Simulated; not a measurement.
# HfPbO3: the cost of one run

Program: an electronic-structure code. Level of theory: DFT PBE, scalar-relativistic, plane waves, PAW. These are calculated values, not measurements.

## (1) The starting structure

It takes space group Pm-3m (No. 221, cubic). Conventional cell: a = 3.979 Å, b = 3.979 Å, c = 3.979 Å, α = 90.00°, β = 90.00°, γ = 90.00°. Around Hf (site symmetry m-3m) lie 12 O at 2.81 Å. Pb (site symmetry m-3m) has 6 O at 1.99 Å as nearest neighbours. O (site symmetry 4/mmm) is surrounded by 2 Pb at 1.99 Å and 4 Hf at 2.81 Å.

As a file:

```xyz
5
Lattice="3.9790 0.0000 0.0000 0.0000 3.9790 0.0000 0.0000 0.0000 3.9790" Properties=species:S:1:pos:R:3 pbc="T T T"
Hf    1.9895    1.9895    1.9895
Pb    0.0000    0.0000    0.0000
O     1.9895    0.0000    0.0000
O     0.0000    0.0000    1.9895
O     0.0000    1.9895    0.0000
```

A structure generator made this guess: species swapped into a database cell of PrAlO3 (Pm-3m, No. 221), with Hf on the Pr sites and Pb on the Al sites. Lengths come from tabulated atomic sizes and are only a guess.

## (2) A first look at the guess

The input, input.yaml:

```yaml
crystal:
  lattice:
    - [3.97898568, 0.0, 0.0]
    - [0.0, 3.97898568, 0.0]
    - [0.0, 0.0, 3.97898568]
  atoms:
    - { symbol: Hf, position: [0.5, 0.5, 0.5] }
    - { symbol: Pb, position: [0.0, 0.0, 0.0] }
    - { symbol: O, position: [0.5, 0.0, 0.0] }
    - { symbol: O, position: [0.0, 0.0, 0.5] }
    - { symbol: O, position: [0.0, 0.5, 0.0] }
basis:
  ecutwfc: 420
kpoints:
  mp_grid: { grid: [4, 4, 4] }
hamiltonian:
  xc: pbe
scf:
  occupations: { method: gaussian, width: 0.1 }
  lower_state_search: "off"
output:
  forces: true
  stress: true
  eigenvalues: true
```

Launch:

```sh
> dft run input.yaml --threads 1 --pin off --max-ram 2560MiB --backend cpu --events-out ev --progress --plain --runs-dir out
```

**Question.** How long does this run take on 1 thread of Intel Xeon at 2.70GHz, shared host, and how much memory does it need?

About 3 s, with a peak of 0.36 GiB.
